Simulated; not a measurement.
A strain series on RbCl (rocksalt): uniaxial along x, other directions held

RbCl built on the rocksalt prototype, relaxed with r2SCAN in a plane-wave code, then strained (uniaxial along x, other directions held; changes of length per length, axes as in the cell below) with the atoms relaxed again within the symmetry that is left. Space group Fm-3m (No. 225), cubic; conventional cell a = 6.612 Å, 36.13 Å³ an atom. Around Rb lie 6 Cl at 3.31 Å; around Cl lie 6 Rb at 3.31 Å. Calculated for a static, non-magnetic cell.

```
Rb Cl
1.0
     0.00000    3.30581    3.30581
     3.30581    0.00000    3.30581
     3.30581    3.30581    0.00000
Rb Cl
1 1
Direct
  0.00000 0.00000 0.00000
  0.50000 0.50000 0.50000
```

Gaps are the least over each mesh (PBE 6×6×6, r2SCAN 6×6×6, HSE06 4×4×4 when unstrained) and the special points, which keep their unstrained names; stress is the change from the unstrained cell, compression positive.

| strain (%) | gap, PBE (eV) | gap, r2SCAN (eV) | gap, HSE06 (eV) | edges, HSE06 | stress along the strain, r2SCAN (GPa) | energy rise, r2SCAN (meV/atom) |
| --- | --- | --- | --- | --- | --- | --- |
| 0.0 | 4.957 | 5.556 | 6.250 | Γ | 0.00 | 0.0 |
| +2.0 | 4.887 | 5.485 | 6.175 | Γ | -0.70 | 1.6 |
| +3.97 | 4.820 | 5.417 | 6.104 | Γ | -1.21 | 5.7 |

Problem. Estimate the row for a strain of -2.88 %.

Solution.

| strain (%) | gap, PBE (eV) | gap, r2SCAN (eV) | gap, HSE06 (eV) | edges, HSE06 | stress along the strain, r2SCAN (GPa) | energy rise, r2SCAN (meV/atom) |
| --- | --- | --- | --- | --- | --- | --- |
| -2.88 | 5.018 | 5.615 | 6.317 | Γ | +1.44 | 4.5 |

Between zero and the nearest strains the slope of the HSE06 gap against strain is -0.023 eV per percent for negative and -0.037 for positive strain.

The meshes of the hybrids are coarse, so their gaps aren't converged to the digits shown.

Wall time of the runs with 2 atoms in the input: PBE single point (4 runs), 0.62 to 0.85 s each; r2SCAN single point (4 runs), 1.4 to 2 s each; HSE06 single point (4 runs), 8.8 to 16 s each. They ran on 2 to 4 threads of AMD EPYC 7R13 (Zen 3) or Arm Neoverse V1 (where recorded). Launch command of the longest: `dft run input.yaml --threads 2 --pin off --max-ram 2211MiB --backend cpu --events-out ev --progress --plain --runs-dir out`. This isn't a like-for-like benchmark. Some hosts were shared, so the times are rough. The program was a development build.
